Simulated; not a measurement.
CrSi6Mo2: computed properties

Computed with DFT PBE, scalar-relativistic, plane waves, PAW.

Cutoff 420 eV; k points 12×12×12 on the computed 9-atom cell (Γ-centred); Gaussian smearing, width 0.10 eV; no spin polarisation.

The structure is relaxed at this level of theory with its symmetry kept, and needn't be the ground state of this composition.

```
Cr Si Mo
1.0
    -1.59049    3.88305    4.76090
     1.59049   -3.88305    4.76090
     1.59049    3.88305   -4.76090
Cr Si Mo
1 6 2
Direct
  0.00000 0.00000 0.00000
  0.66943 0.00000 0.66943
  0.99977 0.33789 0.66188
  0.32399 0.66211 0.66188
  0.33057 0.00000 0.33057
  0.67601 0.33789 0.33812
  0.00023 0.66211 0.33812
  0.33341 0.33341 0.00000
  0.66659 0.66659 0.00000
```

```json
{"Space group": "Immm (No. 71)", "Volume per atom": "13.07 Å³", "Formation energy from the elements' standard states (uncorrected)": "-0.436 eV/atom", "Kohn–Sham band gap": "none (metal)", "Density of states at the Fermi level": "0.8 states/eV per cell", "Orbital (Löwdin) character within 0.5 eV of the Fermi level": "Mo 4d 41 %, Cr 3d 38 %, Si 3p 16 %", "Bader charge by site (e)": "Cr (1 in the cell) 0.41, Si (2 in the cell) -0.09, Si (4 in the cell) -0.12, Mo (2 in the cell) 0.12"}
```

A magnetic start lost its moments in a first run, so spin was left out; other magnetic orders weren't tried.

The cell was found from a structure generator's guess, not taken from experiment. Löwdin shares on free-atom orbitals overweight diffuse shells.

Wall-clock times with 9 atoms in the input, where recorded: PBE single point (2 runs), 66 s to 3.5 min each; PBE cell relaxation, 4 min. They ran on 4 threads of AMD EPYC (Zen 3). Launch command: `dft run input.yaml --threads 4 --pin off --max-ram 8192MiB --backend cpu --events-out ev --progress --plain --runs-dir out`. Each time covers all that its run computed. The hosts were shared with other jobs. The program was a development build.
